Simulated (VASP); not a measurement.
The system is CaH.

```
Ca H
1.0
     3.24096    0.00000    0.00000
     0.00000    3.24096    0.00000
     0.00000    0.00000    7.38462
Ca H
2 2
Cartesian
  1.6205 1.6205 0.0000
  1.6205 1.6205 3.6923
  0.0000 0.0000 4.8552
  0.0000 0.0000 2.5294
```

The cell was built by a generator and needn't be a form met in nature.

| Item | Value |
| --- | --- |
| Program | VASP 6.6.1 |
| Task | relaxation of cell and atoms |
| Functional | PBE |
| Potentials or basis | VASP PAW PBE potentials, release 64 (Ca_sv, H) |
| Cutoff | 600 eV |
| k mesh | 6 × 6 × 4 |
| Occupations | gaussian, width 0.1 eV |
| Spin | no spin polarisation |

At the start: pressure 0.1 GPa; volume 19.39 Å³/atom.

Problem. How do energy, volume and symmetry change on relaxing?

Solution. Over 9 steps the energy falls by 4.1 meV/atom and the volume is 20.11 Å³/atom (+3.7 %); space group P4/mmm (No. 123, to 0.05 Å).

The path:
```
step  energy change (eV)  largest force (eV/Å)  pressure (GPa)  volume (Å³)
   1              0.0000                0.0548            0.14        77.57
   2             -0.0028                0.0651            0.14        77.76
   3             -0.0078                0.0962            0.14        78.33
   4             -0.0038                0.1555            0.21        79.40
   5             -0.0087                0.1122            0.15        78.62
   6             -0.0114                0.0941            0.04        79.20
   7             -0.0152                0.0411           -0.22        80.79
   8             -0.0153                0.0310           -0.27        81.08
   9             -0.0164                0.0092            0.04        80.44
```

Final structure:
```
CELL_PARAMETERS angstrom
3.21822 0.00000 0.00000
0.00000 3.21822 0.00000
0.00000 0.00000 7.76718
ATOMIC_POSITIONS crystal
Ca 0.50000 0.50000 0.00000
Ca 0.50000 0.50000 0.50000
H 0.00000 0.00000 0.64612
H 0.00000 0.00000 0.35388
```

The PBE cell relaxation behind this (4 atoms in its input) took 4.8 min of wall time on one MPI rank of Intel Xeon Platinum 8488C (Sapphire Rapids). The command was `mpirun -np 1 vasp_std > vasp.out`. The host was shared with other jobs, which can slow a run.
